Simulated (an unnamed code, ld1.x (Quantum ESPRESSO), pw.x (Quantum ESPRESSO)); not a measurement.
## Equation-of-state test of one ultrasoft potential (Pb (Z = 82))

- Element: Pb
- Generator: ld1.x (Quantum ESPRESSO) 7.5
- Type: ultrasoft
- Functional: PBE
- Relativity: scalar-relativistic
- Frozen core: [Xe] 4f14 5d10
- Valence charge: 4
- Reference configuration: 6s2 6p2
- Partial waves: 6s (bound): rcut 1.62, rcutus 2.08 bohr; 6s channel at 1.4 Ry: rcut 1.62, rcutus 2.08 bohr; 6p (bound): rcut 2.44, rcutus 2.84 bohr; 6p channel at 0.8 Ry: rcut 2.44, rcutus 2.84 bohr; 6d channel at 0.2 Ry: rcut 2.34, rcutus 2.54 bohr
- Local potential: all-electron potential smoothed inside 1.62 bohr (lloc = -2)
- Core correction: none
- Augmentation charge: built from norm-conserving waves at rcut, not smoothed further

Atomic tests: cutoffs needed: 8 Ry and 10 Ry (the cutoffs (Ry, on a coarse ladder) from which the occupation-weighted sum of valence levels, in a spherical-Bessel basis at the reference potential, stays within 10 and 1 mRy of its value at 400 Ry); ghost test: no extra level below or beside the all-electron valence levels (s, p, d, f tested) (spherical-Bessel basis up to 400 Ry, 20 bohr box); largest excitation error: +157 meV (all-electron minus pseudo) for 6s1 6p0, out of 7 test configurations.

Crystal test: sc Pb in pw.x 7.5, no spin, 10³ k-points, Fermi–Dirac smearing 0.01 Ry, cutoffs 40/600 Ry. The lattice is a test structure that the element need not adopt, and mesh and smearing are coarse.

pw.x input:

```
&control
  calculation='scf', prefix='x', pseudo_dir='./', outdir='./tmp', tstress=.true., disk_io='none'
/
&system
  ibrav=0, nat=1, ntyp=1, ecutwfc=40, ecutrho=600, nbnd=9,
  occupations='smearing', smearing='fd', degauss=0.01
/
&electrons
  conv_thr=1e-09, mixing_beta=0.4, electron_maxstep=70
/
ATOMIC_SPECIES
Pb 1.0 Pb.UPF
CELL_PARAMETERS angstrom
  3.25708121 0.00000000 0.00000000
  0.00000000 3.25708121 0.00000000
  0.00000000 0.00000000 3.25708121
ATOMIC_POSITIONS crystal
Pb 0.0000 0.0000 0.0000
K_POINTS automatic
10 10 10 0 0 0
```

```bash
pw.x < Pb.scf.in > Pb.scf.out
```

Task: How does the run end?

Result: It converges; the pressure is -1.72 GPa against -0.11 GPa from all-electron LAPW. This is a poor potential for the solid. The logarithmic derivative shows an extra or strongly shifted pseudo pole above the reference energy (d near 1.02 Ry). The log shows:

```
     using ibrav=0 with symmetry is DISCOURAGED, use correct ibrav instead
     lattice parameter (alat)  =       6.1550  a.u.
     unit-cell volume          =     233.1752 (a.u.)^3
     number of electrons       =         4.00
     number of Kohn-Sham states=            9
     kinetic-energy cutoff     =      40.0000  Ry
     charge density cutoff     =     600.0000  Ry
     scf convergence threshold =      1.0E-09
     Exchange-correlation= PBE
     number of k points=    56  Fermi-Dirac smearing, width (Ry)=  0.0100
     iteration #  1     ecut=    40.00 Ry     beta= 0.40
     total energy              =      -7.15626001 Ry
     estimated scf accuracy    <       0.00113205 Ry
     iteration #  2     ecut=    40.00 Ry     beta= 0.40
     total energy              =      -7.15637922 Ry
     estimated scf accuracy    <       0.00040486 Ry
     iteration #  3     ecut=    40.00 Ry     beta= 0.40
     total energy              =      -7.15640298 Ry
     estimated scf accuracy    <       0.00000471 Ry
     iteration #  4     ecut=    40.00 Ry     beta= 0.40
     total energy              =      -7.15640577 Ry
     estimated scf accuracy    <       0.00000010 Ry
     iteration #  5     ecut=    40.00 Ry     beta= 0.40
     total energy              =      -7.15640594 Ry
     estimated scf accuracy    <       0.00000001 Ry
     iteration #  6     ecut=    40.00 Ry     beta= 0.40
     the Fermi energy is     4.2542 ev
!    total energy              =      -7.15640596 Ry
     estimated scf accuracy    <          4.1E-10 Ry
     smearing contrib. (-TS)   =      -0.00279356 Ry
     The total energy is F=E-TS. E is the sum of the following terms:
     one-electron contribution =       1.99004329 Ry
     hartree contribution      =       0.20715497 Ry
     xc contribution           =      -1.97520988 Ry
     ewald contribution        =      -7.37560077 Ry
     convergence has been achieved in   6 iterations
          total   stress  (Ry/bohr**3)                   (kbar)     P=      -17.24
     Message from routine punch:
     Nothing written, as per user request (disk_io='none')
```

One of the runs behind this took 2.6 s of wall time on one thread of AMD EPYC 9R45. The machine was shared, so the time is rough.
